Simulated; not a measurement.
A plane-wave DFT run (scalar-relativistic PAW potentials unless the input names others): input and command.

```yaml
crystal:
  lattice:
    - [3.5817, 0.0, 0.0]
    - [0.0, 3.5817, 0.0]
    - [0.0, 0.0, 3.5817]
  atoms:
    - { symbol: Pb, position: [0.0, 0.0, 0.0] }
    - { symbol: Se, position: [0.5, 0.5, 0.5] }
basis:
  ecutwfc: "50 eV"
kpoints:
  mp_grid: { grid: [12, 12, 12] }
hamiltonian:
  xc: lda
scf:
  occupations: { method: fermi_dirac, width: 0.15 }
  max_iter: 80
output:
  forces: true
  eigenvalues: true
  stress: true
```

```bash
dft run input.yaml --threads 1 --pin off --max-ram 1228MiB --backend cpu --events-out ev --progress --plain --runs-dir out
```

Abridged log:
```
Pseudopotentials: kind: paw
Pseudopotential: Pb, paw, valence charge 14, recommended cutoff 420 eV (normal)
Pseudopotential: Se, paw, valence charge 16, recommended cutoff 420 eV (normal)
Functional definition: SPW92
Crystal: 2 atoms, lattice volume = 45.948 Å³
Basis set: ecut = 50 eV, 33 PW (Γ)
Bands: 19, of which v1, the nominal top of the filled ones, is band 15 counted from 1 (14 counted from 0)
Symmetry: 48 space group operations
Space group: Pm-3m (ITA 221), of the structure as read, at distance tolerance 3.6e-5 Å
k-points: 84 of 1728
Initial density: superposition of atomic densities (neutral atoms: chi_scale 0, normalization atom), corrected by the library's trained network
Initial wavefunctions: pseudopotential atomic-orbital guess
Functional: x = slater, c = lda
SCF iter   1: F=—  HF=-16202.538017 eV  |F-HF|=—  |Δ(HF+E_count)|=         —  Δρ=1.75e0  dr2=1.12e3  ethr=1.77e-3  ⟨swp⟩=1.0  Hψ=6162  notcnv=0
automatic band count: the SCF goes on with 23 bands, as 19 were too few: the levels above may hold too much charge
SCF iter   2: F=—  HF=-15212.605279 eV  |F-HF|=—  |Δ(HF+E_count)|=    9.90e2  Δρ=3.71e-1  dr2=1.03e2  ethr=1.77e-3  ⟨swp⟩=6.2  Hψ=11754  notcnv=0  defer=78
SCF iter   3: F=—  HF=-15180.004181 eV  |F-HF|=—  |Δ(HF+E_count)|=    3.26e1  Δρ=2.69e-1  dr2=3.77e1  ethr=1.77e-3  ⟨swp⟩=5.0  Hψ=7975  notcnv=0  defer=89
SCF iter   4: F=—  HF=-15159.776323 eV  |F-HF|=—  |Δ(HF+E_count)|=    2.02e1  Δρ=1.01e-1  dr2=5.61e0  ethr=1.77e-3  ⟨swp⟩=4.0  Hψ=5010  notcnv=0  defer=80
SCF iter   5: F=—  HF=-15157.630840 eV  |F-HF|=—  |Δ(HF+E_count)|=    2.15e0  Δρ=3.02e-2  dr2=5.32e-1  ethr=1.77e-3  ⟨swp⟩=3.2  Hψ=4634  notcnv=0  defer=68
SCF iter   6: F=—  HF=-15157.505419 eV  |F-HF|=—  |Δ(HF+E_count)|=   1.25e-1  Δρ=4.67e-3  dr2=1.57e-2  ethr=1.77e-3  ⟨swp⟩=1.6  Hψ=2471  notcnv=0  defer=68
SCF iter   7: F=—  HF=-15157.500886 eV  |F-HF|=—  |Δ(HF+E_count)|=   4.53e-3  Δρ=1.71e-3  dr2=1.45e-3  ethr=5.23e-5  ⟨swp⟩=2.0  Hψ=2346  notcnv=0  defer=68
SCF iter   8: F=—  HF=-15157.500488 eV  |F-HF|=—  |Δ(HF+E_count)|=   3.98e-4  Δρ=1.76e-4  dr2=3.44e-5  ethr=4.82e-6  ⟨swp⟩=2.0  Hψ=2490  notcnv=0  defer=68
SCF iter   9: F=—  HF=-15157.500470 eV  |F-HF|=—  |Δ(HF+E_count)|=   1.78e-5  Δρ=1.88e-4  dr2=2.68e-5  ethr=1.15e-7  ⟨swp⟩=1.3  Hψ=1911  notcnv=0  defer=68
SCF iter  10: F=—  HF=-15157.500461 eV  |F-HF|=—  |Δ(HF+E_count)|=   8.35e-6  Δρ=7.23e-5  dr2=3.42e-6  ethr=8.94e-8  ⟨swp⟩=1.2  Hψ=1877  notcnv=0  defer=68
SCF iter  11: F=-15157.500461 eV  HF=-15157.500461 eV  |F-HF|=1.29e-8  |Δ(HF+E_count)|=   9.26e-7  Δρ=3.86e-6  dr2=1.13e-8  ethr=3.33e-10  ⟨swp⟩=6.4  Hψ=8246  notcnv=0
SCF 1 converged in 11 iterations: F = -15157.500461 eV  dr2 = 1.13e-8
SCF converged after 11 iterations
Free energy (F): -15157.500461 eV
Harris-Foulkes:  -15157.500461 eV  (|F-HF|=1.29e-8)
Internal energy: -15157.258484 eV  (E = F + TS)
E sigma→0 (E₀):  -15157.379472 eV
Entropy (-TS):   -0.241976 eV (-120.988 meV/atom)
Fermi energy:    19.818263 eV
--- Forces (eV/Å), atoms counted from 1 ---
  atom   1  Pb     0.00000000     0.00000000     0.00000000
  atom   2  Se     0.00000000     0.00000000     0.00000000
--- Stress (GPa, compression-positive) ---
    -6519.218311       0.000000       0.000000
        0.000000   -6519.218311       0.000000
        0.000000       0.000000   -6519.218311
  P = ⅓ Tr σ = -6519.2183 GPa (-65192.183 kbar)
```

Q: What is wrong with this input?

A: The fault is a cutoff far too low (basis.ecutwfc: 420 → "50 eV", the first being the value of the sound run). Setting it back cures it. The log, from which this was withheld above, says: «Warning: basis.ecutwfc = 50 eV is below the records' recommended 420 eV, and the density's cutoff is lower with it unless basis.ecutrho_ratio is high enough to keep the records' density cutoff: compare with a run at a higher cutoff» The run converged all the same, with an energy at zero smearing 914.4 eV/atom above the reference's, pressure -6519.22 GPa, largest force 0.000 eV/Å, no gap on the mesh, so convergence alone doesn't show that an input is right. A reference run from the same start on usual settings converged with pressure 5.05 GPa, largest force 0.000 eV/Å, no gap on the mesh.

Time: 0.82 s on 1 thread of Intel(R) Xeon(R) 6975P-C (Granite Rapids) (shared host), peak memory 0.32 GiB.